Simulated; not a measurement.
Theory: DFT PBE, scalar-relativistic, plane waves, PAW. All cells share a 420 eV cutoff and Γ-centred k meshes spaced at most about 0.3 Å⁻¹ (about 0.25 or finer for metals, 2π included). No spin polarisation.

These are static total energies at zero pressure.

Two relaxed structures of Cs2ScCd2:

A.

```
Cs Sc Cd
1.0
     5.26082    0.00000    0.00000
     0.00000    5.26082    0.00000
     0.00000    0.00000   18.89661
Cs Sc Cd
4 2 4
Direct
  0.50000 0.50000 0.00000
  0.00000 0.00000 0.00000
  0.50000 0.00000 0.26083
  0.00000 0.50000 0.73917
  0.50000 0.00000 0.50013
  0.00000 0.50000 0.49987
  0.50000 0.50000 0.41574
  0.00000 0.00000 0.41574
  0.00000 0.00000 0.58426
  0.50000 0.50000 0.58426
```

B.

```
Cs Sc Cd
1.0
     1.96577  -13.50059    0.00000
     1.96577   13.50059    0.00000
     0.00000    0.00000    3.91023
Cs Sc Cd
2 1 2
Cartesian
  1.9658 9.2803 0.0000
  1.9658 -9.2803 0.0000
  0.0000 0.0000 0.0000
  1.9658 1.4905 1.9551
  1.9658 -1.4905 1.9551
```

Problem. Which is lower in energy, and by how much?

Solution. B is lower, by 63 meV/atom. A has space group P4/nmm (No. 129), 52.3 Å³/atom and no gap on its mesh; B has space group Cmmm (No. 65), 41.5 Å³/atom and no gap. Counting all near atoms (those within 1.25 times the shortest distance at each site; a plus sign parts nearer from farther groups; a slash parts the counts of unlike sites), A has Cs 4/4+1, Sc 8+4, Cd 5+4 and B has Cs 9, Sc 8+4, Cd 5. The denser one is the lower, and pressure would at first widen the difference. Even the lower one lies +0.06 eV/atom against the reference forms of the elements (uncorrected), so neither is stable at this level. In A, Cs on a site of symmetry -4m2 is surrounded by 4 Cs at 3.72 Å and 4 Cs at 5.26 Å; Sc is surrounded by 8 Cd at 3.07–3.08 Å, 4 Sc at 3.72 Å and 1 Cs at 4.52 Å; Cd is surrounded by 4 Sc at 3.07–3.08 Å, 1 Cd at 3.18 Å, 4 Cd at 3.72 Å and 2 Cs at 3.94 Å; 1 more site not described. In B, Cs is surrounded by 4 Cd at 3.89 Å, 4 Cs at 3.91–3.93 Å and 1 Sc at 4.22 Å; Sc is surrounded by 8 Cd at 3.15 Å, 4 Sc at 3.91–3.93 Å and 2 Cs at 4.22 Å; around Cd lie 1 Cd at 2.98 Å, 4 Sc at 3.15 Å, 4 Cs at 3.89 Å and 4 Cd at 3.91–3.93 Å. Both come from invented guesses.

Cells relaxed within their symmetry can be saddle points.
